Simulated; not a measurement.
AlP (4H polytype) at its r2SCAN geometry, run at 3 levels of theory. The calculation is spin-unpolarised, and the structure need not be a phase that has been made.

The r2SCAN input:
```yaml
crystal:
  lattice:
    - [3.8701065125, 0.0, 0.0]
    - [-1.9350532562, 3.3516105552, 0.0]
    - [0.0, 0.0, 12.6757346097]
  atoms:
    - { symbol: Al, position: [0.0, 0.0, 2.75613e-05] }
    - { symbol: Al, position: [0.3333333333, 0.6666666667, 0.2500252836] }
    - { symbol: Al, position: [0.0, 0.0, 0.5000275613] }
    - { symbol: Al, position: [0.6666666667, 0.3333333333, 0.7500252836] }
    - { symbol: P, position: [0.0, 0.0, 0.1871595105] }
    - { symbol: P, position: [0.3333333333, 0.6666666667, 0.4377876446] }
    - { symbol: P, position: [0.0, 0.0, 0.6871595105] }
    - { symbol: P, position: [0.6666666667, 0.3333333333, 0.9377876446] }
kpoints:
  mp_grid: { grid: [12, 12, 2] }
  band_path:
    path:
      - [0.0, 0.0, 0.0]
      - [0.5, 0.0, 0.0]
      - [0.3333333333, 0.3333333333, 0.0]
      - [0.0, 0.0, 0.5]
      - [0.5, 0.0, 0.5]
      - [0.3333333333, 0.3333333333, 0.5]
      - [0.0, 0.471354, 0.0]
    npoints: 1
hamiltonian:
  xc: r2scan
scf:
  occupations: { method: fixed }
  n_extra_bands: 6
output:
  forces: true
  stress: true
  eigenvalues: true
  write_density: true
  write_potential: true
  elf: true
  volumetric_format: npy
```

Main results, then, where recorded, the levels near the gap in eV from the Fermi energy (columns number the bands from 0), one row a point of the path (Γ, M, K, A, L, H, Γ–M (0.94)):
```
Crystal: 8 atoms, lattice volume = 164.418 Å³
Symmetry: 12 space group operations
Space group: P63mc (ITA 186)
```
```
Basis set: ecut = 500 eV, 4169 PW (Γ)
k-points: 38 of 288
SCF 1 converged in 6 iterations: F = -5204.251400 eV  dr2 = 2.76e-8
Free energy (F): -5204.251400 eV
Fermi energy:    4.839800 eV
--- Forces (eV/Å), atoms counted from 1 ---
  atom   1  Al      0.00000      0.00000      0.00043
  atom   2  Al      0.00000      0.00000      0.00066
  atom   3  Al      0.00000      0.00000      0.00043
  atom   4  Al      0.00000      0.00000      0.00066
  atom   5  P       0.00000      0.00000    -0.00056
  atom   6  P       0.00000      0.00000    -0.00042
  atom   7  P       0.00000      0.00000    -0.00056
  atom   8  P       0.00000      0.00000    -0.00042
--- Stress (GPa, compression-positive) ---
        0.000040       0.000000       0.000000
        0.000000       0.000040       0.000000
        0.000000       0.000000       0.018908
  P = ⅓ Tr σ = 0.0063 GPa (0.063 kbar)
```
```tsv
band_13	band_14	band_15	band_16	band_17	band_18
-0.060	0.000	0.000	3.090	3.607	3.926
-1.594	-1.132	-0.836	2.246	2.258	3.003
-1.885	-1.885	-1.229	3.607	3.607	3.614
-0.156	-0.156	-0.156	3.262	3.262	4.374
-1.712	-1.109	-1.109	2.486	2.486	3.318
-1.920	-1.680	-1.680	2.958	2.958	4.756
-1.604	-1.133	-0.830	2.234	2.305	3.005
```

The r2SCAN gap is indirect, 2.23 eV (Γ to Γ–M (0.94 of the way from Γ)), below the direct gap of 3.06 eV at Γ–M (0.94 of the way from Γ).

HSE06. Against the first input these blocks differ (the band path and keys that only write files left aside):
```yaml
kpoints:
  mp_grid: { grid: [6, 6, 2] }
hamiltonian:
  xc: hse06
```

```
Basis set: ecut = 420 eV, 3235 PW (Γ)
k-points: 14 of 72
SCF 1 stopped early in 2 iterations: F = -5177.711710 eV  dr2 = 2.23e-4
Exchange kernel: α = 0.2500, screened, ω = 0.2079 Å⁻¹, Wigner–Seitz truncation, v(0) = 1046.6653 eV·Å³, q-mesh 6×6×2
SCF 2 stopped early in 7 iterations: F = -5181.760884 eV  dr2 = 2.75e-6
hybrid outer 1: dexx = +1.193e-2 eV, tail = 1.18e-5 eV
SCF 3 converged in 4 iterations: F = -5181.760934 eV  dr2 = 1.68e-9
hybrid outer 2: dexx = +3.801e-7 eV, tail = 4.66e-9 eV, Δε = 1.47e-3 eV, ΔF = 1.83e-3 eV/Å
Free energy (F): -5181.760934 eV
Fermi energy:    4.533656 eV
--- Forces (eV/Å), atoms counted from 1 ---
  atom   1  Al      0.00000      0.00000    -0.00962
  atom   2  Al      0.00000      0.00000    -0.00033
  atom   3  Al      0.00000      0.00000    -0.00962
  atom   4  Al      0.00000      0.00000    -0.00033
  atom   5  P       0.00000      0.00000      0.00775
  atom   6  P       0.00000      0.00000      0.00220
  atom   7  P       0.00000      0.00000      0.00775
  atom   8  P       0.00000      0.00000      0.00220
--- Stress (GPa, compression-positive) ---
       -0.089442       0.000000       0.000000
        0.000000      -0.089442       0.000000
        0.000000       0.000000      -0.204341
  P = ⅓ Tr σ = -0.1277 GPa (-1.277 kbar)
```
```tsv
band_13	band_14	band_15	band_16	band_17	band_18
-0.062	0.000	0.000	3.419	3.963	4.172
-1.681	-1.191	-0.885	2.610	2.620	3.367
-1.981	-1.981	-1.293	4.006	4.033	4.033
-0.164	-0.164	-0.164	3.601	3.601	4.725
-1.797	-1.170	-1.170	2.862	2.862	3.715
-2.027	-1.770	-1.770	3.362	3.362	5.193
-1.690	-1.192	-0.878	2.598	2.668	3.373
```

With HSE06 the valence top lies at Γ and the conduction bottom at Γ–M (0.94 of the way from Γ), 2.60 eV higher; the smallest vertical gap, at Γ, is 3.42 eV. The mean stress, -0.1 GPa, is small, and the program warns that its thresholds are loose for a hybrid's stress.

Task: In the first input these blocks are replaced (the band path and keys that only write files left aside):
```yaml
kpoints:
  mp_grid: { grid: [6, 6, 2] }
hamiltonian:
  xc: pbe0
```
What comes out?

Result:
```
Basis set: ecut = 420 eV, 3235 PW (Γ)
k-points: 14 of 72
SCF 1 stopped early in 2 iterations: F = -5177.714746 eV  dr2 = 2.22e-4
Exchange kernel: α = 0.2500, full range, Wigner–Seitz truncation, v(0) = 17841.2421 eV·Å³, q-mesh 6×6×2
SCF 2 stopped early in 6 iterations: F = -5183.151158 eV  dr2 = 5.28e-6
hybrid outer 1: dexx = +2.021e-2 eV, tail = 2.19e-5 eV
SCF 3 converged in 6 iterations: F = -5183.151271 eV  dr2 = 8.79e-10
hybrid outer 2: dexx = +2.269e-6 eV, tail = 5.31e-9 eV, Δε = 1.74e-3 eV, ΔF = 5.51e-3 eV/Å
Free energy (F): -5183.151271 eV
Fermi energy:    4.179561 eV
--- Forces (eV/Å), atoms counted from 1 ---
  atom   1  Al      0.00000      0.00000    -0.00874
  atom   2  Al      0.00000      0.00000    -0.00001
  atom   3  Al      0.00000      0.00000    -0.00874
  atom   4  Al      0.00000      0.00000    -0.00001
  atom   5  P       0.00000      0.00000      0.00725
  atom   6  P       0.00000      0.00000      0.00148
  atom   7  P       0.00000      0.00000      0.00725
  atom   8  P       0.00000      0.00000      0.00148
--- Stress (GPa, compression-positive) ---
       -0.216331       0.000000       0.000000
        0.000000      -0.216331       0.000000
        0.000000       0.000000      -0.322549
  P = ⅓ Tr σ = -0.2517 GPa (-2.517 kbar)
```
```tsv
band_13	band_14	band_15	band_16	band_17	band_18
-0.058	0.000	0.000	4.104	4.651	4.846
-1.699	-1.203	-0.894	3.291	3.298	4.052
-2.009	-2.009	-1.305	4.703	4.729	4.729
-0.167	-0.167	-0.167	4.286	4.286	5.414
-1.823	-1.185	-1.185	3.547	3.547	4.408
-2.055	-1.794	-1.794	4.047	4.047	5.906
-1.709	-1.204	-0.888	3.278	3.348	4.057
```
The PBE0 gap is indirect, 3.28 eV (Γ to Γ–M (0.94 of the way from Γ)), below the direct gap of 4.10 eV at Γ. The mean stress, -0.3 GPa, is small, and the program warns that its thresholds are loose for a hybrid's stress.

The hybrids run on coarser meshes, which limits their stresses and small splittings of levels.

Totals of different functionals can't be compared.

Wall-clock times with 8 atoms in the input: PBE band structure, 10 s on 2 threads; r2SCAN single point, 12 s on 2 threads; PBE0 single point, 31 s on one NVIDIA H100 GPU, with 2 threads; r2SCAN relaxation, 34 s on 2 threads; PBE relaxation, 35 s on 2 threads; HSE06 single point, 39 s on one NVIDIA H100 GPU, with 2 threads. They ran on 2 threads of AMD EPYC 7R13 (Zen 3), plus one NVIDIA H100 GPU for 2 of the runs. The times give a sense of scale, and aren't a controlled comparison. The hosts were shared, and the program was a development build.
